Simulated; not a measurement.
## What moves the pressure of CoO?

```
CELL_PARAMETERS angstrom
0.00000 2.24956 2.24956
2.24956 0.00000 2.24956
2.24956 2.24956 0.00000
ATOMIC_POSITIONS crystal
Co 0.00000 0.00000 0.00000
O 0.25000 0.25000 0.25000
```

Atoms are numbered in the order listed.

The cell was built from the zincblende type and relaxed in the same program, and has space group F-43m; it needn't be a known or the stable phase.

Semilocal functionals without U often leave such compounds metallic or with too small a gap, and the real magnetic order may differ.

Other magnetic orders may lie lower; this is the state that the run reached.

The calculation used DFT, PBE, all-electron LAPW, scalar-relativistic.

Sampling and basis: a Γ-centred 13×13×13 k mesh, Fermi–Dirac smearing of 0.05 eV, basis error target 0.5 meV/atom, spin-polarised from start moments Co1 2 μB.

In this reference run the pressure is 0.2 GPa (positive in compression). Each change below is made alone, on the same k mesh, with fractional coordinates held unless an atom is moved; x, y and z are the Cartesian axes.

Q: One change shifts the pressure by +1.4 GPa. Which?
A. no relativity
B. no spin polarisation
C. spin-orbit coupling on
D. volume scaled by 0.975
E. functional r2scan
F. functional lda

A: A. The others give: volume scaled by 0.975, +3.1 GPa; spin-orbit coupling on, 0.0 GPa; functional r2scan, +4.5 GPa; no spin polarisation, -14.2 GPa; functional lda, -15.9 GPa.

Timing: 7 timed runs behind this (inputs of 2 atoms) needed 32 s to 14 min of wall time each (median 86 s), on one thread (processor not recorded). Launch command of the longest: `dft run input.yaml --threads 1 --pin off --max-ram 3072MiB --backend cpu --events-out ev --progress --plain --runs-dir out`. The program was a development build.
